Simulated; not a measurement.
## Is this ZrHF3 structure a true minimum?

It was reached by relaxing an invented guess, and it needn't be the stable form of this composition.

Computed with DFT PBE, scalar-relativistic, plane waves, PAW. Cutoff 420 eV; k points 6×6×6 on the computed 5-atom cell (Γ-centred); Gaussian smearing, width 0.02 eV; no spin polarisation.

The cell below (5 atoms, space group R3m (No. 160)) is relaxed within its symmetry.

```xyz
5
Lattice="3.1612 1.8251 1.9412 -3.1612 1.8251 1.9412 0.0000 -3.6502 1.9412" Properties=species:S:1:pos:R:3 pbc="T T T"
Zr    0.0000    0.0000    3.5687
H     0.0000    0.0000    5.4045
F     1.4224   -0.8212    2.1705
F     0.0000    1.6424    2.1705
F    -1.4224   -0.8212    2.1705
```

For the test a repeat of it with 10 atoms (edges 4.13, 4.13, 8.27 Å) was strained at random (σ = 1.5 % a component), the atoms were moved at random (σ = 0.10 Å), and all was relaxed again on a coarse 4×4×2 mesh (in the run’s order of axes) with 0.10 eV smearing, with no symmetry imposed.

Question: Is the structure stable against such a distortion?

Answer: It returns, within 1 meV/atom of the unmoved cell on that mesh and with the same symmetry when read at 0.1 Å (Cm at 0.01 Å, so small strains and shifts remain). No instability shows in this cell; modes of other wave vectors, which need another repeat, aren't tested.

Wall times, where recorded: PBE single point (10 atoms), 18 s; PBE cell relaxation (2 runs, 5 to 10 atoms), 1.8 to 3.5 min each. They ran on one thread of Intel Xeon at 2.5 GHz (Skylake/Cascade Lake). Each time covers all that its run computed. The hosts were shared, so the times are rough. The program was a development build.
